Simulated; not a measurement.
A run of the program is set up as follows.

Contents of input.yaml:

```yaml
crystal:
  lattice:
    - [0.0, 2.87302816, 2.87302816]
    - [2.87302816, 0.0, 2.87302816]
    - [2.87302816, 2.87302816, 0.0]
  atoms:
    - { symbol: Te, position: [0.75, 0.75, 0.75] }
    - { symbol: Pt, position: [0.0, 0.0, 0.0] }
hamiltonian:
  xc: pbe
  pseudopotentials: { kind: paw }
kpoints:
  mp_grid: { grid: [8, 8, 8] }
scf:
  occupations: { method: gaussian, width: 0.029 }
output:
  forces: true
  stress: true
  eigenvalues: true
  write_density: true
  write_potential: true
  elf: true
  volumetric_format: npy
```

Potentials or basis: built-in PAW.

Command:

```bash
$ dft run input.yaml --threads 2 --pin off --max-ram 5632MiB --backend cpu --events-out ev --progress --plain --runs-dir out
```

(1) What does it give for the pressure?

(2) What does it give for the band gap on the k mesh?

Results:

(1) 18.2 GPa.

(2) none (metal or under the smearing width).

Caveat: so large a pressure means that the cell lies far from this level's equilibrium, or that cutoff or potentials fall short.

The PBE single point behind this (2 atoms in its input) needed 2.4 s on 2 threads of Intel Xeon at 2.7 GHz, with a peak memory of 0.38 GiB. The host was shared, and the program was a development build.
